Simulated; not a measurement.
All numbers below come from an electronic-structure code, DFT PBE, scalar-relativistic, plane waves, PAW. All cells share a 420 eV cutoff and Γ-centred k meshes spaced about 0.3 Å⁻¹ or finer (0.25 for metals, 2π included). No spin polarisation in the final relaxations.

Temperature and zero-point effects are left out. All come from trial cells, and lower structures may exist.

**Question.** Which of these relaxed structures of BeCd₄Te is the lowest in energy?
A.

Space group P4/nmm:1 (No. 129). a = 3.875 Å, b = 3.875 Å, c = 21.174 Å, α = 90.00°, β = 90.00°, γ = 90.00°
```tsv
atom	site	symmetry	x	y	z
Be	2a	-4m2	0.5000	0.5000	0.0000
Cd	2c	4mm	0.5000	0.0000	0.2450
Cd	2c	4mm	0.5000	0.0000	0.3928
Cd	2c	4mm	0.0000	0.5000	0.3085
Cd	2c	4mm	0.0000	0.5000	0.4597
Te	2c	4mm	0.5000	0.0000	0.9270
```

B.

Space group P3m1 (No. 156). a = 3.808 Å, b = 3.808 Å, c = 11.634 Å, α = 90.00°, β = 90.00°, γ = 120.00°
```json
{"atom": "Be", "site": "1b", "symmetry": "3m.", "x": "0.3333", "y": "0.6667", "z": "0.0848"}
{"atom": "Cd", "site": "1c", "symmetry": "3m.", "x": "0.6667", "y": "0.3333", "z": "0.2415"}
{"atom": "Cd", "site": "1a", "symmetry": "3m.", "x": "0.0000", "y": "0.0000", "z": "0.4228"}
{"atom": "Cd", "site": "1b", "symmetry": "3m.", "x": "0.3333", "y": "0.6667", "z": "0.6009"}
{"atom": "Cd", "site": "1c", "symmetry": "3m.", "x": "0.6667", "y": "0.3333", "z": "0.7781"}
{"atom": "Te", "site": "1a", "symmetry": "3m.", "x": "0.0000", "y": "0.0000", "z": "0.9989"}
```

C.

Space group Cmmm (No. 65). a = 8.969 Å, b = 9.106 Å, c = 4.135 Å, α = 90.00°, β = 90.00°, γ = 90.00°
```csv
atom,site,symmetry,x,y,z
Be,2c,mmm,0.5000,0.0000,0.5000
Cd,4h,2mm,0.7611,0.0000,0.5000
Cd,4i,m2m,0.5000,0.1696,0.0000
Te,2a,mmm,0.0000,0.0000,0.0000
```

**Answer.** A. It has space group P4/nmm (No. 129); the next, B, with space group P3m1 (No. 156), lies 71 meV/atom higher. Counting Be or Cd atoms around Te (for each partner element, those within 1.25 times its shortest distance or 1.15 times the sum of covalent radii, where it is the nearest in units of that sum or under 1.3; a plus sign parts groups by distance over the sum of covalent radii), the lowest has Te 4 and the next has Te 3+6.

These runs have no spin–orbit coupling, which can matter for Te. Cells relaxed within their symmetry can be saddle points. Some structure types and database cells were kept out of the candidates from the start, so a known form may be missing.

Timing: 6 of the runs behind this (PBE cell relaxation; inputs of 6 to 12 atoms) took 19 s to 5.1 min of wall time each (median 81 s), on one thread of Intel Xeon 6975P-C (Granite Rapids). Launch command: `dft run input.yaml --threads 1 --pin off --max-ram 2560MiB --backend cpu --events-out ev --progress --plain --runs-dir out`. The hosts were shared, so the times are rough. The program was a development build.
